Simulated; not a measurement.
## Sb started on a Ba site and an O vacancy, 5.12 Å apart on the ideal sites in cubic perovskite BaZrO3, 39 atoms, charge −1

All numbers come from an electronic-structure code (PAW, plane waves, no spin–orbit coupling) at the single k point (¼, ¼, ¼) without its symmetry partners. The atoms were relaxed with PBEsol in a fixed cell; other functionals are single points on those atoms unless said otherwise. The valence top and gap of the host come from its small cell on a dense mesh, with the band extrema sought between the mesh points, lined up by the mean potential, PBEsol gap 3.17 eV, r²SCAN gap 3.78 eV. The charge correction uses an assumed dielectric constant of 40.

Cell: a = 8.362 Å, b = 8.362 Å, c = 8.362 Å, α = 90.00°, β = 90.00°, γ = 90.00°.

Nearest atoms after relaxation, from the placed atom (for vacancies from the middle of the vacant sites): O at 2.25 Å, Zr at 3.02 Å, Zr at 3.03 Å, O at 3.03 Å, O at 3.08 Å, O at 3.13 Å, O at 3.22 Å, O at 3.24 Å.

Chemical potentials μ are those of reference phases of the elements at zero temperature by the same functional (the usual solids, diamond for C, grey Sn, and the molecules H2, N2, O2, F2, Cl2, Br2 and S8).

```tsv
functional	E(defect) − E(host) − Σ nμ + q·E_VBM (eV)	monopole (eV)	alignment (eV)	formation energy at E_F = VBM (eV)	moment (μB)	wall time, shared host
PBEsol	14.37	0.06	0.19	14.62	0 (no spin)	43 s on NVIDIA H100 (relaxation)
```

Problem. Estimate the formation energy and moment that r²SCAN gives on these atoms.

Solution. 16.00 eV at E_F = VBM (15.74 eV before the monopole term 0.06 eV and the alignment 0.20 eV), moment 0 (no spin).

Problem. How does the monopole term follow by hand for this cubic cell?

Solution. q²·α·e²/(4πε₀)/(2εL) with the Madelung constant α = 2.837 and e²/4πε₀ = 14.40 eV·Å: 1 × 2.837 × 14.40 / (2 × 40 × 8.362) = 0.06 eV.

r²SCAN one-electron levels near the gap (the ten most localised at most), from the host's valence top, not corrected for the charge's images:

```
level (eV)  spin  filling  atoms sharing it  element of the atom with most weight
     -0.29  both     2.00              10.4                                     O
     -0.26  both     2.00              12.7                                spread
     -0.15  both     2.00              10.1                                     O
      1.92  both     2.00               4.2                                    Sb
      2.35  both     2.00               4.9                                    Sb
      3.63  both     0.00              13.6                                spread
      3.88  both     0.00              10.8                                    Sb
```

All elements are taken at their own reference at once; growth conditions shift these energies, within the limits that competing phases set.

The ideal cubic host may itself distort, and that gain is in these energies.

One k point and a cell of this size can leave errors of several tenths of an eV in such numbers.
